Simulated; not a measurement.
## Migration: Ag started in the widest void in zincblende AlN, 65 atoms, charge +1

Method: DFT, PBEsol, PAW, plane waves.

Command:

```sh
dft run in.yaml --threads 8 --pin off --max-ram 118750MiB --runs-dir r --events-out ev --progress --plain --backend cuda --devices 0, --max-vram 170GiB
```

The input less its lattice and atoms:

```yaml
crystal:
  symmetry: { detect: false }
kpoints:
  mp_grid: { grid: [1, 1, 1], shift: [0.25, 0.25, 0.25] }
hamiltonian:
  xc: pbesol
total_charge: 1
scf:
  occupations: { method: fermi_dirac, width: 0.01 }
neb:
  images: 5
  f_tol: 0.06
  max_iterations: 90
  relax_end_points: true
```

First end, relaxed:

```
Al N Ag
1.0
     8.75544    0.00000    0.00000
     0.00000    8.75544    0.00000
     0.00000    0.00000    8.75544
Al N Ag
32 32 1
Direct
  0.99987 0.99933 0.99945
  0.99611 0.99560 0.50000
  0.99619 0.49991 0.99578
  0.99746 0.50187 0.50197
  0.50042 0.99563 0.99573
  0.50236 0.99697 0.50194
  0.50240 0.50188 0.99703
  0.52028 0.51993 0.51972
  0.24817 0.24765 0.99674
  0.23099 0.23062 0.51802
  0.25028 0.75399 0.99593
  0.24845 0.75301 0.50210
  0.75457 0.24975 0.99588
  0.75350 0.24795 0.50209
  0.75088 0.75037 0.99966
  0.75496 0.75443 0.50012
  0.24815 0.99661 0.24773
  0.25029 0.99575 0.75417
  0.23146 0.51779 0.23088
  0.24843 0.50202 0.75312
  0.75455 0.99579 0.24986
  0.75086 0.99956 0.75046
  0.75354 0.50203 0.24799
  0.75495 0.50001 0.75454
  0.99714 0.24764 0.24774
  0.99627 0.24975 0.75417
  0.99634 0.75398 0.24986
  0.00008 0.75034 0.75047
  0.51839 0.23085 0.23066
  0.50251 0.24795 0.75310
  0.50253 0.75303 0.24801
  0.50053 0.75442 0.75454
  0.12486 0.12436 0.12444
  0.11469 0.11416 0.63582
  0.11489 0.63554 0.11445
  0.12505 0.62563 0.62571
  0.63615 0.11426 0.11435
  0.62612 0.12455 0.62571
  0.62615 0.62563 0.12462
  0.63720 0.63668 0.63678
  0.37526 0.37473 0.11453
  0.37607 0.37561 0.63623
  0.37562 0.87500 0.12284
  0.37565 0.87522 0.62753
  0.87552 0.37509 0.12285
  0.87574 0.37513 0.62752
  0.87559 0.87503 0.12359
  0.87572 0.87519 0.62698
  0.37518 0.11433 0.37478
  0.37561 0.12274 0.87511
  0.37614 0.63603 0.37566
  0.37564 0.62744 0.87534
  0.87551 0.12275 0.37521
  0.87556 0.12344 0.87517
  0.87575 0.62742 0.37523
  0.87575 0.62684 0.87534
  0.11493 0.37467 0.37484
  0.12324 0.37509 0.87511
  0.12324 0.87499 0.37520
  0.12399 0.87501 0.87519
  0.63656 0.37563 0.37562
  0.62796 0.37512 0.87534
  0.62796 0.87523 0.37523
  0.62738 0.87522 0.87532
  0.37657 0.37573 0.37645
```

The last end differs by the jump below and was relaxed too.

Atom 65 (Ag) jumps. The converged band:

```
image  path length (Å)  energy (eV)  x of the mover (Å)  y (Å)  z (Å)
    0             0.00        0.000               3.297  3.290  3.296
    1             0.44        0.058               3.130  3.124  3.126
    2             0.83        0.028               2.943  2.938  2.940
    3             1.23       -0.222               2.728  2.723  2.725
    4             1.63       -0.694               2.515  2.510  2.511
    5             2.03       -1.097               2.327  2.322  2.324
    6             2.43       -1.244               2.178  2.173  2.174
```

Highest image (1):

```xyz
65
Lattice="8.7554 0.0000 0.0000 0.0000 8.7554 0.0000 0.0000 0.0000 8.7554" Properties=species:S:1:pos:R:3 pbc="T T T"
Al    0.0079    0.0033    0.0043
Al    8.7164    8.7117    4.3787
Al    8.7165    4.3777    8.7129
Al    8.7234    4.4107    4.4117
Al    4.3823    8.7118    8.7128
Al    4.4152    8.7189    4.4116
Al    4.4154    4.4108    8.7197
Al    4.4660    4.4615    4.4623
Al    2.1865    2.1818    8.7335
Al    2.0462    2.0423    4.6557
Al    2.1924    6.6091    8.7082
Al    2.1771    6.5953    4.4009
Al    6.6138    2.1878    8.7081
Al    6.5999    2.1725    4.4009
Al    6.5761    6.5715    8.7452
Al    6.5829    6.5783    4.3803
Al    2.1864    8.7324    2.1829
Al    2.1924    8.7071    6.6102
Al    2.0473    4.6542    2.0431
Al    2.1770    4.4000    6.5964
Al    6.6137    8.7072    2.1889
Al    6.5761    8.7442    6.5725
Al    6.6000    4.4001    2.1734
Al    6.5829    4.3793    6.5793
Al    8.7370    2.1818    2.1829
Al    8.7117    2.1878    6.6103
Al    8.7119    6.6091    2.1888
Al    8.7487    6.5715    6.5725
Al    4.6591    2.0427    2.0426
Al    4.4046    2.1725    6.5963
Al    4.4046    6.5954    2.1735
Al    4.3839    6.5783    6.5793
N     1.1067    1.1021    1.1031
N     0.9876    0.9830    5.5879
N     0.9880    5.5865    0.9844
N     1.0972    5.4864    5.4874
N     5.5914    0.9832    0.9842
N     5.4909    1.0926    5.4873
N     5.4910    5.4864    1.0936
N     5.5135    5.5089    5.5099
N     3.3136    3.3089    0.9692
N     3.2839    3.2794    5.5528
N     3.2887    7.6580    1.0766
N     3.2898    7.6581    5.4970
N     7.6627    3.2841    1.0767
N     7.6627    3.2851    5.4969
N     7.6682    7.6635    1.0759
N     7.6516    7.6470    5.4828
N     3.3133    0.9678    3.3098
N     3.2887    1.0756    7.6591
N     3.2840    5.5517    3.2803
N     3.2897    5.4959    7.6591
N     7.6626    1.0756    3.2851
N     7.6681    1.0748    7.6646
N     7.6627    5.4959    3.2862
N     7.6516    5.4817    7.6481
N     0.9726    3.3087    3.3100
N     1.0803    3.2841    7.6591
N     1.0802    7.6580    3.2851
N     1.0795    7.6635    7.6646
N     5.5564    3.2795    3.2803
N     5.5005    3.2851    7.6591
N     5.5006    7.6581    3.2862
N     5.4864    7.6470    7.6480
Ag    3.1295    3.1243    3.1263
```

Problem. What are the barriers forward and back?

Solution. 0.058 eV forward and 1.302 eV back, at the single k point (¼, ¼, ¼) without its symmetry partners and without charge corrections. The two differ because the ends are different sites or relaxed into different distortions; from the lower end the barrier is the larger one. The one k point singles out an axis, so the ends can be distorted along it and jumps that symmetry makes equal can differ. The highest image climbed; that it is a first-order saddle isn't proved.

Time: 18 s of wall time on one NVIDIA GB200 with 8 processor threads, on a host shared with other runs; peak host memory 2.1 GiB.
